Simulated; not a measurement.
## Trial structures of Be3WN4

Be3WN4 was placed in 7 structures, borrowed from other compounds or built from prototypes, and relaxed with PBEsol and then r2SCAN+rVV10, symmetry kept. Energies are static, from a final single point; gaps are the least over its mesh and special points. Simulated, non-magnetic, generated structures, which need not be known phases.

| start | ends in | volume (Å³/atom) | energy, r2SCAN+rVV10 (meV/atom) | gap, r2SCAN+rVV10 (eV) | shaken (PBEsol) |
| --- | --- | --- | --- | --- | --- |
| Mg3NiO4 type (No. 221) | Pm-3m | 7.75 | 571 | metal | falls 462 meV |
| Ca3CdO4 type (No. 65) | Cmmm | 8.11 | 460 | metal | falls 222 meV |
| Li3SbS4 type (No. 121) | I-42m | 8.88 | 0 | 3.55 | returns (8 atoms) |
| Li3VS4 type (No. 215) | P-43m | 12.57 | 878 | 4.07 | falls 388 meV |
| Na3PSe4 type (No. 217) | I-43m | 8.58 | 1217 | 2.02 | falls 946 meV |
| Mn3CdTe4 type (No. 160) | R3m | 9.22 | 621 | metal | falls 144 meV |
| Al3GaN4 type (No. 6) | Pm | 9.21 | 193 | 1.21 | returns (8 atoms) |

Energies count from the lowest cell; the last column tells what a randomly displaced small cell does when relaxed without symmetry, which tests only the distortions that fit it.

Of the symmetric cells the lowest is the one started from Li3SbS4 type (No. 121), which ends in I-42m (No. 121), 193 meV an atom below the next (Al3GaN4 type (No. 6)). Other structures, not tried here, could lie lower.

The cells shaken are PBEsol's, whose volumes can differ from those tabled by ten per cent. The falls are PBEsol's, in meV an atom on the shaken cell's own mesh; a cell that falls isn't a minimum, and its place in the table may change once it distorts.

The cells in order of energy (the first three):
- Li3SbS4 type (No. 121): I-42m, 8.88 Å³ an atom. Be is surrounded by 4 N at 1.77 Å; W is surrounded by 4 N at 1.86 Å; N is surrounded by 3 Be at 1.77 Å and 1 W at 1.86 Å.
- Al3GaN4 type (No. 6): Pm, 9.21 Å³ an atom. Be has 4 N at 1.63–1.88 Å; Be has 4 N at 1.62–1.87 Å; Be has 3 N at 1.69–1.79 Å; W has 4 N at 1.80–1.92 Å and 2 W at 3.04 Å; N has 1 W at 1.80 Å and 2 Be at 1.87 Å; N has 4 Be at 1.62–1.69 Å; N has 2 Be at 1.77–1.88 Å and 2 W at 1.92 Å; N has 3 Be at 1.79–1.84 Å and 1 W at 1.83 Å.
- Ca3CdO4 type (No. 65): Cmmm, 8.11 Å³ an atom. Be has 2 N at 1.63 Å; Be has 2 N at 1.77 Å; W has 6 N at 1.91–2.06 Å and 2 W at 3.00 Å; N has 1 Be at 1.63 Å and 1 W at 1.91 Å; N has 2 Be at 1.77 Å and 2 W at 2.06 Å.

The lowest symmetric cell:
```
CELL_PARAMETERS angstrom
-2.07422 2.07422 4.12589
2.07422 -2.07422 4.12589
2.07422 2.07422 -4.12589
ATOMIC_POSITIONS crystal
Be 0.50000 0.50000 0.00000
Be 0.75000 0.25000 0.50000
Be 0.25000 0.75000 0.50000
W 0.00000 0.00000 0.00000
N 0.61164 0.12973 0.00000
N 0.12973 0.61164 0.00000
N 0.38836 0.38836 0.51809
N 0.87027 0.87027 0.48191
```

No spin-orbit coupling is included; it can move band edges with weight on the heavy atoms by tenths of an eV.

Wall times with 8 atoms in the input: r2SCAN+rVV10 single point (7 runs), 4.2 to 40 s each; r2SCAN+rVV10 relaxation (7 runs), 9.7 s to 2.6 min each; PBEsol relaxation (14 runs), 7 s to 8.7 min each. They ran on 4 threads of Arm Neoverse V1 or Arm Neoverse V2. Launch command: `dft run input.yaml --threads 4 --pin off --max-ram 4608MiB --backend cpu --events-out ev --progress --plain --runs-dir out`. This isn't a like-for-like benchmark. The hosts were shared, and the program was a development build.
